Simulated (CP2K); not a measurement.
An input for CP2K 2026.2 (TmGa3Hg3As2N4):

The input tmga3hg3as2n4_vcrelax.inp:

```
&GLOBAL
  PROJECT tmga3hg3as2n4_vcrelax
  RUN_TYPE CELL_OPT
  PRINT_LEVEL LOW
&END GLOBAL
&FORCE_EVAL
  METHOD QS
  STRESS_TENSOR ANALYTICAL
  &DFT
    BASIS_SET_FILE_NAME BASIS_MOLOPT_UCL
    BASIS_SET_FILE_NAME BASIS_MOLOPT
    POTENTIAL_FILE_NAME GTH_POTENTIALS
    UKS T
    MULTIPLICITY 3
    &MGRID
      CUTOFF 450
      REL_CUTOFF 60
      NGRIDS 5
    &END MGRID
    &QS
      METHOD GPW
      EPS_DEFAULT 1.0E-10
      EXTRAPOLATION USE_PREV_P
    &END QS
    &KPOINTS
      SCHEME MONKHORST-PACK 6 3 2
      GAMMA_CENTERED T
    &END KPOINTS
    &SCF
      SCF_GUESS ATOMIC
      EPS_SCF 1.0E-6
      MAX_SCF 150
      ADDED_MOS 37 39
      CHOLESKY OFF
      EPS_EIGVAL 1.0E-7
      &DIAGONALIZATION ON
        ALGORITHM STANDARD
      &END DIAGONALIZATION
      &MIXING ON
        METHOD PULAY_MIXING
        ALPHA 0.4
        BETA 1.5
        NBUFFER 6
      &END MIXING
      &SMEAR ON
        METHOD FERMI_DIRAC
        ELECTRONIC_TEMPERATURE [K] 580.226
      &END SMEAR
    &END SCF
    &XC
      &XC_FUNCTIONAL
        &PBE
          PARAMETRIZATION PBESOL
        &END PBE
      &END XC_FUNCTIONAL
    &END XC
    &PRINT
      &KPOINTS ON
      &END KPOINTS
      &MULLIKEN ON
        &EACH
          CELL_OPT 0
        &END EACH
        ADD_LAST NUMERIC
      &END MULLIKEN
      &MO ON
        ENERGIES T
        OCCUPATION_NUMBERS T
        &EACH
          QS_SCF 0
          CELL_OPT 0
        &END EACH
        ADD_LAST NUMERIC
      &END MO
      &LOWDIN ON
        &EACH
          CELL_OPT 0
        &END EACH
        ADD_LAST NUMERIC
      &END LOWDIN
      &HIRSHFELD ON
        SHAPE_FUNCTION DENSITY
        &EACH
          CELL_OPT 0
        &END EACH
        ADD_LAST NUMERIC
      &END HIRSHFELD
    &END PRINT
  &END DFT
  &SUBSYS
    &CELL
      A 3.3630735449 0.0000000000 0.0000000000
      B -0.0265201250 8.2409654134 0.0000000000
      C -0.3138903666 -2.6871755300 9.6085835177
      PERIODIC XYZ
    &END CELL
    &COORD
      SCALED
      Tm  0.2956900000 0.8245900000 0.6887100000
      Ga  0.2826500000 0.2108800000 0.5578000000
      Ga  0.7733800000 0.8554100000 0.4503300000
      Ga  0.7778900000 0.4578200000 0.4945400000
      Hg  0.6109800000 0.7530600000 0.1913500000
      Hg  0.2778700000 0.2545500000 0.1902100000
      Hg  0.8092000000 0.4053800000 0.8659800000
      As  0.2966900000 0.1545400000 0.9294000000
      As  0.3238700000 0.6884200000 0.9374000000
      N   0.7901900000 0.3180200000 0.6283800000
      N   0.7846200000 0.6966400000 0.5745700000
      N   0.2782100000 0.9729700000 0.5295300000
      N   0.2691300000 0.3512800000 0.4060700000
    &END COORD
    &KIND Tm
      BASIS_SET DZVP-MOLOPT-SR-GTH-q23
      POTENTIAL GTH-PBE-q23
      MAGNETIZATION 2.0
    &END KIND
    &KIND Ga
      BASIS_SET DZVP-MOLOPT-SR-GTH-q13
      POTENTIAL GTH-PBE-q13
    &END KIND
    &KIND Hg
      BASIS_SET DZVP-MOLOPT-SR-GTH-q12
      POTENTIAL GTH-PBE-q12
    &END KIND
    &KIND As
      BASIS_SET DZVP-MOLOPT-SR-GTH-q5
      POTENTIAL GTH-PBE-q5
    &END KIND
    &KIND N
      BASIS_SET DZVP-MOLOPT-SR-GTH-q5
      POTENTIAL GTH-PBE-q5
    &END KIND
    &PRINT
      &ATOMIC_COORDINATES ON
      &END ATOMIC_COORDINATES
      &CELL ON
      &END CELL
      &SYMMETRY ON
      &END SYMMETRY
    &END PRINT
  &END SUBSYS
  &PRINT
    &FORCES ON
    &END FORCES
    &STRESS_TENSOR ON
    &END STRESS_TENSOR
  &END PRINT
&END FORCE_EVAL
&MOTION
  &CELL_OPT
    OPTIMIZER BFGS
    MAX_ITER 40
    MAX_FORCE [eV*angstrom^-1] 0.05
    RMS_FORCE [eV*angstrom^-1] 0.05
    MAX_DR 1.0E-2
    RMS_DR 1.0E-2
    EXTERNAL_PRESSURE [bar] 0.0
    PRESSURE_TOLERANCE [bar] 300
    KEEP_SPACE_GROUP T
  &END CELL_OPT
  &PRINT
    &TRAJECTORY ON
    &END TRAJECTORY
    &CELL ON
    &END CELL
    &FORCES ON
    &END FORCES
    &STRESS ON
    &END STRESS
    &RESTART OFF
    &END RESTART
    &RESTART_HISTORY OFF
    &END RESTART_HISTORY
  &END PRINT
&END MOTION
```

Potentials or basis: GTH_POTENTIALS Tm GTH-PBE-q23, Ga GTH-PBE-q13, Hg GTH-PBE-q12, As GTH-PBE-q5, N GTH-PBE-q5; DZVP-MOLOPT-SR-GTH basis.

Launch:

```console
$ OMP_NUM_THREADS=1 mpirun -n 8 cp2k.psmp -i tmga3hg3as2n4_vcrelax.inp -o tmga3hg3as2n4_vcrelax.out
```

How does this run end?

The run stopped without a result. It printed:

tmga3hg3as2n4_vcrelax.out:

```text

 CP2K| version string:                                       CP2K version 2026.2
 CP2K| Input file name                                 tmga3hg3as2n4_vcrelax.inp

 GLOBAL| Force Environment number                                              1
 GLOBAL| Basis set file name                                    BASIS_MOLOPT_UCL
 GLOBAL| Potential file name                                      GTH_POTENTIALS
 GLOBAL| MM Potential file name                                     MM_POTENTIAL
 GLOBAL| Coordinate file name                                      __STD_INPUT__
 GLOBAL| Method name                                                        CP2K
[... 36 lines left out ...]
 *******************************************************************************
 *   ___                                                                       *
 *  /   \                                                                      *
 * [ABORT]                                                                     *
 *  \___/        Magnetization value cannot be imposed for this atom type      *
 *    |                                                                        *
 *  O/|                                                                        *
 * /| |                                                                        *
 * / \                                                    qs_kind_types.F:3524 *
 *******************************************************************************

 ===== Routine Calling Stack =====

            1 CP2K
```

Cost: the PBEsol cell relaxation behind this (13 atoms in its input) lasted 0.87 s of wall time on 8 MPI ranks of Arm Neoverse V2. The host was shared with other jobs, which can slow a run.
